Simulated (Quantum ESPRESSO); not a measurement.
**TiAs in Quantum ESPRESSO: the effect of target pressure**

Crystal: TiAs.

```
Ti As
1.0
     3.58633    0.00000    0.00000
     0.00000    3.58633    0.00000
     0.00000    0.00000    2.80932
Ti As
1 1
Direct
  0.00000 0.00000 0.00000
  0.50000 0.50000 0.00000
```

The cell was built by a generator and needn't be a form met in nature.

Alike in all runs:

- Program: Quantum ESPRESSO 7.5
- Task: phonons
- Functional: LDA
- Potentials or basis: GBRV 1.5 LDA
- Cutoff: 612 eV
- Density cutoff: 4898 eV
- k mesh: 7 × 7 × 8
- Occupations: cold, width 0.2 eV
- Spin: no spin polarisation

Each run relaxes the cell or the atoms first.

```tsv
target pressure	relaxed volume (Å³/atom)	highest phonon frequency (cm⁻¹)
0 GPa	17.58	304
5 GPa	16.84	324
10 GPa	16.24	342
20 GPa	15.30	373
40 GPa	?	?
```

Problem. What does the run with target pressure 40 GPa give?

Solution. Relaxed volume 13.98 Å³/atom; highest phonon frequency 422 cm⁻¹.

Worked out: In Murnaghan's law V^(-B') rises as a straight line in P. The other rows fit best with B' = 4.2, V0 = 17.58 Å³/atom and B0 = 106 GPa, which gives 14.02 Å³/atom at 40 GPa, against the run's 13.98. A parabola through the other rows of the highest phonon frequency, of slope 1.32 cm⁻¹ per GPa there, extrapolates to 414 cm⁻¹, against the run's 422.

Caveats: the mesh is thin for the phonons of a metal; some modes are imaginary; the cell is more than 3 GPa from zero pressure, which shifts response properties (some runs); the volume moved by over 15 % at a fixed basis, so the end points are rough (some runs).

Runs at the PBE level aren't shown here.

Timing: 5 timed runs behind this (LDA phonon) took 2.9 to 3.3 min of wall time each (median 3.1 min), on one thread of Intel Xeon 6975P-C (Granite Rapids). The hosts were shared with other jobs.
